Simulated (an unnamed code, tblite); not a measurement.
# ZrSi2N4 with GFN1-xTB from a Python script

These are simulated results from tblite 0.8.0, not measurements. The cell was built from a prototype and was relaxed with r2SCAN in plane waves (unnamed code). It may be hypothetical. It is a single sheet, repeated along a and b, with vacuum along c. All runs are without spin polarisation.

In-plane lattice: a = 3.041 Å, b = 3.041 Å, γ = 120.0°; thickness between the outer nuclei 6.88 Å. Zr is surrounded by 6 N at 2.15 Å; N is surrounded by 1 Si at 1.74 Å and 3 Zr at 2.15 Å; Si is surrounded by 4 N at 1.74–1.82 Å; N is surrounded by 3 Si at 1.82 Å.

tblite solves periodic systems at the zone centre alone, so the script builds a cluster of 4×4×1 conventional cells (112 atoms), which folds in a coarse mesh of k points.

The script, run.py:

```python
import json
from ase import Atoms
from ase.build import make_supercell
from ase.units import Bohr, GPa, Hartree
from tblite.interface import Calculator

atoms = Atoms(['Zr', 'N', 'N', 'Si', 'Si', 'N', 'N'],
              cell=[[3.04085337, 0.0, 0.0], [-1.52042668, 2.63345627, 0.0], [0.0, 0.0, 37.85657586]],
              scaled_positions=[[0.0, 0.0, 0.34340137], [0.333333333, 0.666666667, 0.376112999], [0.666666667, 0.333333333, 0.31068974], [0.333333333, 0.666666667, 0.422058473], [0.666666667, 0.333333333, 0.264744266], [0.666666667, 0.333333333, 0.434323097], [0.333333333, 0.666666667, 0.252479642]],
              pbc=True)
cluster = make_supercell(atoms, [[4, 0, 0], [0, 4, 0], [0, 0, 1]])
calc = Calculator('GFN1-xTB', cluster.numbers, cluster.positions / Bohr, lattice=cluster.cell[:] / Bohr, periodic=cluster.pbc)
calc.set('temperature', 0.02 / Hartree)
calc.set('max-iter', 150)
res = calc.singlepoint()
levels = res.get('orbital-energies') * Hartree
nv = round(res.get('orbital-occupations').sum() / 2)
cells = len(cluster) // len(atoms)
out = {'energy_per_cell': res.get('energy') * Hartree / cells, 'homo': levels[nv - 1], 'lumo': levels[nv],
       'stress': (-res.get('virial') * Hartree / cluster.get_volume() / GPa).tolist(), 'charges': res.get('charges')[:len(atoms)].tolist(), 'electrons': 2 * nv / cells}
json.dump(out, open('results.json', 'w'))
for key, value in out.items():
    print(key, value)
```

Command: `python run.py`.

The log:

```
------------------------------------------------------------
  cycle        total energy    energy error   density error
------------------------------------------------------------
      1     -271.6783196178  -2.7316642E+02   1.2507054E+00
      2     -286.0031618868  -1.4324842E+01   6.1413131E-01
      3     -287.3236908969  -1.3205290E+00   4.9629537E-01
      4     -288.3880349917  -1.0643441E+00   2.7834797E-01
      5     -290.2404473999  -1.8524124E+00   4.9751526E-02
      6     -290.3528518449  -1.1240445E-01   9.4697426E-03
      7     -290.3495953490   3.2564960E-03   2.0974776E-02
      8     -290.3574022289  -7.8068799E-03   5.0058112E-03
      9     -290.3579462055  -5.4397667E-04   1.2178246E-03
     10     -290.3579556396  -9.4340735E-06   9.7350063E-04
     11     -290.3579727532  -1.7113576E-05   5.1599553E-04
     12     -290.3579771154  -4.3622251E-06   1.9859114E-04
     13     -290.3579778710  -7.5560752E-07   4.1668946E-05
     14     -290.3579778967  -2.5644965E-08   2.1257935E-05
     15     -290.3579779042  -7.5227149E-09   8.4751979E-06
------------------------------------------------------------

energy_per_cell -493.81518887533946
homo -9.087417622330415
lumo -8.096268158838773
stress [[2.4501209737062446, -7.886400847700855e-05, -1.1109762957113735e-06], [-7.886400847716398e-05, 2.4500299256057043, 6.435257169119316e-07], [-1.1109762959231737e-06, 6.435257169777882e-07, -0.4081323209479258]]
charges [0.9850868242927378, -0.6347463240438109, -0.6347464630816124, 0.49726697514533535, 0.49726688920334294, -0.35505484921206243, -0.3550549478725009]
electrons 32.0
```

The cycle table is in hartree for the whole cluster, and the lines after it are in eV (the energy for one cell). The printed stress is in GPa and positive in compression, and the pressure is its mean diagonal, here averaged over the vacuum too.

GFN1-xTB gives a gap of 0.99 eV. On the same cell, plane-wave PBE (unnamed code, 12×12×1 k points and the special points) gives a gap of 0.99 eV and r2SCAN a gap of 1.37 eV; on shared hosts these took about 17 and 41 core-seconds on the 7-atom cell. Semilocal gaps usually lie below measured ones. xTB was fitted to molecules, so gaps, charges and pressures of solids can be far off, and the gap also depends on the size of the cluster.

xTB was fitted mostly to molecules, and a small cluster samples few k points, so gaps, pressures and kinks along a curve can be far from a solid's.

Spin-orbit coupling is left out.
